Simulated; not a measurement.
All numbers below come from an electronic-structure code, DFT PBE, scalar-relativistic, plane waves, PAW. Settings: cutoff 420 eV, Γ-centred meshes spaced at most about 0.3 Å⁻¹, and about 0.25 Å⁻¹ or finer for metals (2π included), Gaussian smearing. No spin polarisation.

All energies are static (0 K, no zero-point motion).

Task: Order these relaxed structures of BeCd2S3 by energy, lowest first, with the energy over the lowest of them.
A.

```cif
data_structure
_symmetry_space_group_name_H-M 'I-4m2'
_symmetry_Int_Tables_number 119
_cell_length_a 3.8597
_cell_length_b 3.8597
_cell_length_c 17.4220
_cell_angle_alpha 90.000
_cell_angle_beta 90.000
_cell_angle_gamma 90.000
_cell_volume 259.54
loop_
_atom_site_label
_atom_site_type_symbol
_atom_site_symmetry_multiplicity
_atom_site_Wyckoff_symbol
_atom_site_fract_x
_atom_site_fract_y
_atom_site_fract_z
_atom_site_occupancy
Be1 Be 2 a 0.00000 0.00000 0.00000 1
Cd1 Cd 4 e 0.50000 0.50000 0.15617 1
S1 S 4 f 0.50000 0.00000 0.43860 1
S2 S 2 c 0.00000 0.50000 0.25000 1
```

B.

```cif
data_structure
_symmetry_space_group_name_H-M 'Cmmm'
_symmetry_Int_Tables_number 65
_cell_length_a 3.4785
_cell_length_b 24.2857
_cell_length_c 3.5312
_cell_angle_alpha 90.000
_cell_angle_beta 90.000
_cell_angle_gamma 90.000
_cell_volume 298.31
loop_
_atom_site_label
_atom_site_type_symbol
_atom_site_symmetry_multiplicity
_atom_site_Wyckoff_symbol
_atom_site_fract_x
_atom_site_fract_y
_atom_site_fract_z
_atom_site_occupancy
Be1 Be 2 a 0.00000 0.00000 0.00000 1
Cd1 Cd 4 j 0.00000 0.86160 0.50000 1
S1 S 2 c 0.50000 0.00000 0.50000 1
S2 S 4 i 0.00000 0.65846 0.00000 1
```

Result: A (0 meV/atom), B (661 meV/atom). Forms: A I-4m2; B Cmmm. Counting S atoms around Be and Cd (those within 1.25 times the shortest such distance or 1.15 times the sum of covalent radii, 1.27 where that leaves under three; the shortest distance is added where it exceeds 1.18 times the sum of covalent radii): A has Be 4, Cd 4; B has Be 4 from 2.5 Å, Cd 4. Both come from invented guesses. The lowest form computed isn't among them: it has Be and Cd ordered on wurtzite sites, space group Cmc2_1 (No. 36), 21.4 Å³/atom and lies 64 meV/atom below the best shown.

No dispersion correction is applied, so the spacing and binding between layers, chains or molecules are poorly described (Cmmm), and this can change margins and order among such cells. Cells relaxed within their symmetry can be saddle points. Some types were kept out of the candidates beforehand, so the set may lack a known form.
